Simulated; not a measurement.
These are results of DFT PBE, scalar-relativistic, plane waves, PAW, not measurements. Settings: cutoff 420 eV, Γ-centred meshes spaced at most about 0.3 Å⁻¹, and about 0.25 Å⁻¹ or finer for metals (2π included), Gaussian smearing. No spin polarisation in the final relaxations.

These are static total energies at zero pressure.

Two relaxed structures of BaPb₃:

A.

```
CELL_PARAMETERS angstrom
7.02991 0.00000 0.00000
-3.51495 6.08808 0.00000
0.00000 0.00000 3.47070
ATOMIC_POSITIONS crystal
Ba 0.00000 0.00000 0.50000
Pb 0.50000 0.00000 0.50000
Pb 0.00000 0.50000 0.50000
Pb 0.50000 0.50000 0.50000
```

B.

```
CELL_PARAMETERS angstrom
3.88849 0.00000 0.00000
-1.94424 3.36753 0.00000
0.00000 0.00000 11.06542
ATOMIC_POSITIONS crystal
Ba 0.00000 0.00000 0.50000
Pb 0.33333 0.66667 0.76559
Pb 0.00000 0.00000 0.00000
Pb 0.33333 0.66667 0.23441
```

Task: Which is lower in energy, and by how much?

Result: B is lower, by 44 meV/atom. A has space group P6/mmm (No. 191), 37.1 Å³/atom and no gap on its mesh; B has space group P-6m2 (No. 187), 36.2 Å³/atom and no gap. Counting all near atoms (those within 1.25 times the shortest distance at each site; a plus sign parts nearer from farther groups; a slash parts the counts of unlike sites), A has Ba 8, Pb 8 and B has Ba 12, Pb 12/6+6. In A, around Ba lie 2 Ba at 3.47 Å and 6 Pb at 3.51 Å; Pb has 6 Pb at 3.47–3.51 Å and 2 Ba at 3.51 Å. In B, around Ba lie 6 Pb at 3.70 Å and 6 Ba at 3.89 Å; Pb on a site of symmetry 3m is surrounded by 3 Pb at 3.43 Å, 3 Ba at 3.70 Å and 6 Pb at 3.89 Å; Pb on a site of symmetry -6m2 has 6 Pb at 3.43 Å and 6 Pb at 3.89 Å. Both come from invented guesses. A third cell relaxed alike, in P6/mmm, lies 230 meV/atom below the lower of the two.

Spin–orbit coupling, which can matter for Pb, is left out. Cells relaxed within their symmetry can be saddle points.

Cost: 3 of the runs behind this (PBE cell relaxation; inputs of 4 atoms) needed 42 s to 2.5 min of wall time each, on one thread of Intel Xeon Platinum 8488C (Sapphire Rapids). Launch command: `dft run input.yaml --threads 1 --pin off --max-ram 2560MiB --backend cpu --events-out ev --progress --plain --runs-dir out`. The hosts were shared with other jobs. The program was a development build.
